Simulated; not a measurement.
Level of theory: DFT PBE, scalar-relativistic, plane waves, PAW. All cells share a 420 eV cutoff and Γ-centred k meshes spaced at most about 0.3 Å⁻¹ (about 0.25 or finer for metals, 2π included). No spin polarisation.

Each guess is relaxed in cell and atoms at zero pressure, on a coarse mesh first where it starts far from rest and then on a converged one. The steps can't lower the symmetry of the start, but it can rise. Energies are static (0 K, no zero-point motion).

Two unrelaxed guesses for Sr₂B₃:

Guess 1.

```yaml
crystal:
  lattice:
    - [4.20392, 0.00000, 0.00000]
    - [-2.10196, 3.64070, 0.00000]
    - [0.00000, 0.00000, 5.16226]
  atoms:
    - { symbol: Sr, position: [0.66667, 0.33333, 0.50000] }
    - { symbol: Sr, position: [0.33333, 0.66667, 0.00000] }
    - { symbol: B, position: [0.00000, 0.00000, 0.74540] }
    - { symbol: B, position: [0.00000, 0.00000, 0.25460] }
    - { symbol: B, position: [0.66667, 0.33333, 0.00000] }
```

Guess 2.

```yaml
crystal:
  lattice:
    - [2.79421, -3.43305, 0.00000]
    - [2.79421, 3.43305, 0.00000]
    - [0.00000, 0.00000, 4.60871]
  atoms:
    - { symbol: Sr, position: [0.00000, 0.00000, 0.50000] }
    - { symbol: Sr, position: [0.50000, 0.50000, 0.00000] }
    - { symbol: B, position: [0.00000, 0.50000, 0.00000] }
    - { symbol: B, position: [0.50000, 0.00000, 0.00000] }
    - { symbol: B, position: [0.50000, 0.50000, 0.50000] }
```

Question: Where do they end, and which end is lower?

Answer: Guess 1 ends lower, by 0.91 eV/atom. Guess 1: P-6m2 at 15.8 Å³/atom → P-6m2 at 21.6 Å³/atom; Guess 2: Cmmm at 17.7 Å³/atom → Cmmm at 27.0 Å³/atom. Counting B atoms around Sr (those within 1.25 times the shortest such distance or 1.15 times the sum of covalent radii; a plus sign parts nearer from farther groups; a slash parts the counts of unlike sites), the end of guess 1 has Sr 2+6/9 and the end of guess 2 has Sr 2/6. The end of guess 1 holds B–B pairs (shortest 1.63 Å); in the end of guess 2 the shortest B–B distance is 2.26 Å. End of guess 1. Conventional cell: a = 4.601 Å, c = 5.892 Å. Sr on its first site is surrounded by 2 B at 2.95 Å and 6 B at 3.41 Å; around Sr on its second site lie 9 B at 2.66–2.78 Å; B on a site of symmetry 3m has 1 B at 1.63 Å, 3 Sr at 2.78 Å, 3 B at 2.78 Å and 3 Sr at 3.41 Å; 1 more site not described. End of guess 2. Conventional cell: a = 4.513 Å, b = 10.240 Å, c = 5.845 Å. Sr on its first site is surrounded by 2 B at 2.26 Å; around Sr on its second site lie 6 B at 2.80–2.92 Å; B on a site of symmetry 2/m has 2 B at 2.26 Å and 2 Sr at 2.80 Å; 1 more site not described.

Ends held by symmetry can be saddle points. Neither end is the lowest form computed: that has space group P-4m2 (No. 115) and lies 0.70 eV/atom below the better end. Even the lowest of the cells shown lies +0.97 eV/atom against the elements. Some candidate types were left out of the draw beforehand, so a known form may be missing.
